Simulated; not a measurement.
All numbers below come from DFT PBE, scalar-relativistic, plane waves, PAW. Settings: cutoff 420 eV, Γ-centred meshes spaced at most about 0.3 Å⁻¹, and about 0.25 Å⁻¹ or finer for metals (2π included), Gaussian smearing. No spin polarisation.

Each guess is relaxed in cell and atoms at zero pressure, on a coarse mesh first where it starts far from rest and then on a converged one. The steps can't lower the symmetry of the start, but it can rise. Energies are static (0 K, no zero-point motion).

Two unrelaxed guesses for AlGa₂N₂:

A.

```
Al Ga N
1.0
     0.00000    2.42181    5.81499
     2.40988    0.00000    5.81499
     2.40988    2.42181    0.00000
Al Ga N
1 2 2
Cartesian
  2.4099 2.4218 5.8150
  1.2049 1.2109 2.9075
  3.6148 3.6327 8.7225
  2.4099 2.4218 1.6608
  2.4099 2.4218 9.9692
```

B.

```
Al Ga N
1.0
     3.95367    0.00000    0.00000
     0.00000    3.95367    0.00000
     0.00000    0.00000    5.32566
Al Ga N
1 2 2
Direct
  0.00000 0.00000 0.00000
  0.50000 0.50000 0.19907
  0.50000 0.50000 0.80093
  0.00000 0.50000 0.50000
  0.50000 0.00000 0.50000
```

**Question.** Which guess leads to the lower structure, and by how much?

**Answer.** A ends lower, by 0.76 eV/atom. A: Fmmm at 13.6 Å³/atom → I4/mmm at 15.9 Å³/atom; B: P4/mmm at 16.6 Å³/atom → P4/mmm at 13.4 Å³/atom. Counting N atoms around Al and Ga (those within 1.25 times the shortest such distance or 1.15 times the sum of covalent radii, 1.27 where that leaves under three; the shortest distance is added where it exceeds 1.18 times the sum of covalent radii), the end of A has Al 2, Ga 4 and the end of B has Al 8 from 3.1 Å, Ga 4. End of A. Conventional cell: a = 4.142 Å, c = 9.296 Å. Al is surrounded by 2 N at 1.84 Å; around Ga lie 4 N at 2.13 Å; around N lie 1 Al at 1.84 Å and 4 Ga at 2.13 Å. End of B. Conventional cell: a = 3.680 Å, c = 4.962 Å. Around Al lie 8 Ga at 2.90 Å and 8 N at 3.09 Å; Ga is surrounded by 4 N at 2.20 Å, 2 Ga at 2.42–2.54 Å and 4 Al at 2.90 Å; around N lie 4 Ga at 2.20 Å, 4 N at 2.60 Å and 4 Al at 3.09 Å.

Ends held by symmetry can be saddle points. Neither end is the lowest form computed: that has space group R-3m (No. 166) and lies 0.33 eV/atom below the better end. Even the lowest of the cells shown lies +0.35 eV/atom against the elements. In I4/mmm, P4/mmm an odd number of electrons in the primitive cell allows no gap without spin; a larger cell or a magnetic state could open one. Some types were kept out of the candidates beforehand, so the set may lack a known form.
